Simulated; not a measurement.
## A strain series on YSb (zincblende): epitaxial in the xy plane

YSb built on the zincblende prototype, relaxed with r2SCAN in a plane-wave code, then strained (epitaxial in the xy plane; changes of length per length, axes as in the cell below) with the atoms relaxed again within the symmetry that is left. It is cubic, F-43m (No. 216); conventional cell a = 6.937 Å, 41.72 Å³ an atom. Y is surrounded by 4 Sb at 3.00 Å; Sb is surrounded by 4 Y at 3.00 Å. All values are calculated for a non-magnetic cell, which may be hypothetical.

```yaml
crystal:
  lattice:
    - [0.00000, 3.46826, 3.46826]
    - [3.46826, 0.00000, 3.46826]
    - [3.46826, 3.46826, 0.00000]
  atoms:
    - { symbol: Y, position: [0.00000, 0.00000, 0.00000] }
    - { symbol: Sb, position: [0.25000, 0.25000, 0.25000] }
```

Gaps are the least over each mesh (PBE 6×6×6, r2SCAN 6×6×6, HSE06 4×4×4 when unstrained) and the special points, which keep their unstrained names; stress is the change from the unstrained cell, compression positive.

```tsv
strain (%)	free normal strain (%)	gap, PBE (eV)	gap, r2SCAN (eV)	gap, HSE06 (eV)	edges, HSE06	in-plane stress, r2SCAN (GPa)	energy rise, r2SCAN (meV/atom)
0.0	0.00	1.458	1.752	2.101	X	0.00	0.0
+1.0	-1.83	1.389	1.680	2.025	X	-0.12	0.3
+2.17	-4.16	1.303	1.594	1.931	X	-0.19	1.3
```

Q: Estimate the row for a strain of +0.86 %.

A:
```tsv
strain (%)	free normal strain (%)	gap, PBE (eV)	gap, r2SCAN (eV)	gap, HSE06 (eV)	edges, HSE06	in-plane stress, r2SCAN (GPa)	energy rise, r2SCAN (meV/atom)
+0.86	-1.56	1.398	1.690	2.036	X	-0.11	0.3
```

No spin-orbit coupling is included; it can move band edges with weight on the heavy atoms by tenths of an eV.

The meshes of the hybrids are coarse, so their gaps aren't converged to the digits shown.

Wall time of the runs with 2 atoms in the input: PBE single point (4 runs), 1.7 to 2.2 s each; r2SCAN single point (4 runs), 3.2 to 5.6 s each; HSE06 single point (4 runs), 28 to 43 s each. They ran on 2 to 4 threads of Intel Xeon Platinum 8488C (Sapphire Rapids), where recorded. Launch command of the longest: `dft run input.yaml --threads 2 --pin off --max-ram 2211MiB --backend cpu --events-out ev --progress --plain --runs-dir out`. This isn't a like-for-like benchmark. Some hosts were shared with other jobs. The program was a development build.
